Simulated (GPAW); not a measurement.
The system is NiO.

```
CELL_PARAMETERS angstrom
2.50462 0.00000 0.00000
0.00000 2.50462 0.00000
0.00000 0.00000 2.50462
ATOMIC_POSITIONS crystal
Ni 0.00000 0.00000 0.00000
O 0.50000 0.50000 0.50000
```

Measurements of this composition are mostly on another form, of space group No. 225.

Base run:

```yaml
Program: GPAW 26.7.0
Functional: r2SCAN
Potentials_or_basis: GPAW PAW data sets (gpaw-data 1.2.1)
Cutoff: 800 eV
Basis: pw
k_mesh: 11 × 11 × 11
Occupations: fermi-dirac, width 0.05 eV
Spin: collinear spin, ferromagnetic start
Starting_moments: "[1.0, 0.0] μB"
Hubbard_terms: Ni d U = 8 eV
```

Its results: band gap on the k mesh none (metal or under the smearing width); pressure 29.2 GPa; net moment 2.00 μB per cell; site moments Ni +1.65; O +0.28 μB.

Problem. The run is repeated on the same cell with these changes: hubbard terms from Ni d U = 8 eV to none. What comes out?

Solution. Band gap on the k mesh none (metal or under the smearing width); pressure 34.0 GPa; net moment 2.00 μB per cell; site moments Ni +1.52; O +0.37 μB.

Caveats: the stock nickel data set gives pressures a few GPa off other programs; the pressure on the cell as given is tens of GPa; the PAW data sets were made with another functional, which shifts forces and pressure a little; a cell with one magnetic atom can't hold antiferromagnetic order, which such compounds often take; semilocal functionals often make such compounds metallic where correlation or magnetic order opens a gap, which also shifts bond lengths (some runs).

Wall times with 2 atoms in the input: r2SCAN+U single point, 3.7 min; r2SCAN single point, 4 min. They ran on one thread of Arm Neoverse V1. The times give a sense of scale, and aren't a controlled comparison. The hosts were shared with other jobs.
